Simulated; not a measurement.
RbAgBr2, ordered on the rocksalt lattice (P4/mmm) with 4 atoms a cell, relaxed with r2SCAN. Rb is surrounded by 6 Br at 3.18–3.19 Å; Br is surrounded by 2 Rb at 3.18 Å and 4 Ag at 3.19 Å; Ag is surrounded by 6 Br at 3.18–3.19 Å; Br is surrounded by 2 Ag at 3.18 Å and 4 Rb at 3.19 Å.

Space group P4/mmm (No. 123). a = 4.518 Å, b = 4.518 Å, c = 6.356 Å, α = 90.00°, β = 90.00°, γ = 90.00°

| atom | site | symmetry | x | y | z |
| --- | --- | --- | --- | --- | --- |
| Rb | 1a | 4/mmm | 0.0000 | 0.0000 | 0.0000 |
| Br | 1b | 4/mmm | 0.0000 | 0.0000 | 0.5000 |
| Ag | 1d | 4/mmm | 0.5000 | 0.5000 | 0.5000 |
| Br | 1c | 4/mmm | 0.5000 | 0.5000 | 0.0000 |

The questions ask for values computed with an electronic-structure code on this geometry. The cell comes from a prototype generator: it can be a known phase or a hypothetical one. No magnetic order is allowed.

Given (6×6×4 mesh): The r2SCAN gap is indirect, 1.75 eV (R to Γ), below the direct gap of 2.40 eV at Γ.

Task: What does PBE give for the gap (6×6×4 mesh)?

Result: With PBE the valence top lies at R and the conduction bottom at Γ, 1.19 eV higher; the smallest vertical gap, at Γ, is 1.82 eV. The gap differs by -0.56 eV from r2SCAN's.

Task: Estimate the gap with PBE+SOC on 6×6×4.

Result: With PBE+SOC the valence top lies at R and the conduction bottom at Γ, 1.14 eV higher; the smallest vertical gap, at Γ, is 1.65 eV. Spin-orbit coupling itself accounts for -0.04 eV. The gap differs by -0.61 eV from r2SCAN's.

Task: What does PBE0 give for the gap (4×4×4 mesh)?

Result: With PBE0 the valence top lies at R and the conduction bottom at Γ, 3.20 eV higher; the smallest vertical gap, at Γ, is 3.79 eV. The gap differs by +1.45 eV from r2SCAN's.

Task: Roughly how does the cost of the PBE0 run (4×4×4) compare with r2SCAN's (6×6×4)?

Result: About 11 times as much (2.6 core-minutes against 14 core-seconds, on a shared machine).

Task: What are ε∞ and the Born charges with r2SCAN?

Result: The clamped-ion dielectric constant comes out as 3.58 along x and y, 3.63 along z. Born charges, averaged over directions: Rb +1.10, Br -1.44 to -1.26, Ag +1.60 e.

Only the levels marked +SOC include spin-orbit coupling.

The meshes of the hybrids are coarse, so their gaps aren't converged to the digits shown.
